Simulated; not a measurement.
This is a single-point calculation with the program on InSb as a honeycomb monolayer; the level of theory is PBE0. The cell was relaxed beforehand with r2SCAN.

```yaml
crystal:
  lattice:
    - [4.6304323919, 0.0, 0.0]
    - [-2.3152161959, 4.0100720819, 0.0]
    - [0.0, 0.0, 24.6]
  atoms:
    - { symbol: In, position: [0.3333333333, 0.6666666667, 0.3187163736] }
    - { symbol: Sb, position: [0.6666666667, 0.3333333333, 0.3479502931] }
  periodic: [true, true, false]
kpoints:
  mp_grid: { grid: [6, 6, 1] }
  band_path:
    path: [[0.0, 0.0, 0.0], [0.5, 0.0, 0.0], [0.3333333333, 0.3333333333, 0.0]]
    npoints: 1
hamiltonian:
  xc: pbe0
scf:
  occupations: { method: fixed }
  n_extra_bands: 4
output:
  forces: true
  stress: true
  eigenvalues: true
```

The output follows, shortened, with numbered blanks.
```
scf.n_extra_bands = 4 over 14 filled bands (N_el = 28.0): the run solves 18 bands
Pseudopotential: In, paw, valence charge 13, recommended cutoff 420 eV (normal)
Pseudopotential: Sb, paw, valence charge 15, recommended cutoff 420 eV (normal)
Functional definition: PBE0
Crystal: 2 atoms, lattice volume = 456.782 Å³
Basis set: ecut = 420 eV, 8945 PW (Γ)
Symmetry: 6 space group operations
Space group: P3m1 (ITA 156)
k-points: 7 of 36 (time reversal used)
[warm-up without exact exchange]
SCF 1 stopped early in 5 iterations: F = -12081.810866 eV  dr2 = 4.63e-5
[exact exchange on]
Exchange kernel: α = 0.2500, full range, Wigner–Seitz truncation, v(0) = 22270.2257 eV·Å³, q-mesh 6×6×1
SCF 2 stopped early in 9 iterations: F = -12088.500571 eV  dr2 = 6.04e-7
hybrid outer 1: dexx = +1.493e-2 eV, tail = 3.66e-5 eV
SCF 3 converged in 6 iterations: F = -12088.500436 eV  dr2 = 1.84e-10
hybrid outer 2: dexx = +6.854e-7 eV, tail = 1.11e-8 eV, Δε = 1.73e-3 eV, ΔF = 2.17e-3 eV/Å
Free energy (F): -12088.500436 eV
[1]
--- Per-component energies (eV) ---
  E_band       = -649.558036
  E_kinetic    = 448.293498
  E_local      = -23717.602407
  E_nonlocal   = 729.063885
  E_hartree    = 11475.280277
  E_xc         = -270.795530
  E_vxc        = -149.506971
  E_exx        = -84.118600
  E_paw        = -8736.354958
  E_vpaw       = -742.129279
  E_ewald      = 8067.170538
  E_core_change = 0.562836
--- Forces (eV/Å), atoms counted from 1 ---
[2]
--- 2D stress c σ (N/m, compression-positive) ---
       -0.155293       0.000000       0.000000
        0.000000      -0.155293       0.000000
        0.000000       0.000000       0.000000
  P = ½ c Tr σ = -0.1553 N/m
--- Band table (eV; the first three rows and the last of 7) ---
[3]
```

The rows of the band table are 0: (0, 0, 0) = Γ, 1: (0, 1/6, 0), 2: (0, 1/3, 0), 6: (1/3, 1/3, 0) = K.

Q: What stood in the gaps? They hold the forces, the Fermi energy and the band table.

A:
```
[1]
Fermi energy:    -5.501612 eV
[2]
  atom   1  In      0.00000      0.00000      0.04175
  atom   2  Sb      0.00000      0.00000    -0.04149
[3]
  k-point 0: bands = […, -21.5411, -21.5411, -15.8900, -7.9037, -5.5160, -5.5160, -3.5505, -1.3848, -0.0841, 0.0182]
  k-point 1: bands = […, -21.5438, -21.5346, -15.6588, -8.3646, -6.7227, -5.9410, -2.2734, -1.2550, -0.0988, 0.1931]
  k-point 2: bands = […, -21.5495, -21.5206, -15.0544, -10.1184, -6.5891, -6.4459, -2.4970, -1.5810, 0.3346, 1.0105]
  k-point 6: bands = […, -21.5534, -21.5121, -14.3656, -11.1519, -8.2338, -5.5016, -2.9323, 0.3264, 1.3265, 1.6663]
```
The trailing digits, and the zero of the energies, depend on the potentials and thresholds.

PBE0 gives an indirect gap of 1.95 eV, from K to Γ; the least direct gap is 1.97 eV at Γ. Least and direct gap differ so little that the kind isn't settled. The mean stress, -0.2 N/m, is small, and the program warns that its thresholds are loose for a hybrid's stress. The largest force is 0.04 eV/Å.

Q: It ran on 1 × NVIDIA H100 80GB HBM3 with 2 threads of AMD EPYC 7R13 Processor (Zen 3), on a shared host, load about 1.4 per core. About how long did it take, and how much host memory at the peak?

A: About 33 s, with a peak of 3.9 GiB.

These are computed values for a spin-unpolarised cell that may be hypothetical; none is a measurement.

No spin-orbit coupling is included; it can move band edges with weight on the heavy atoms by tenths of an eV.
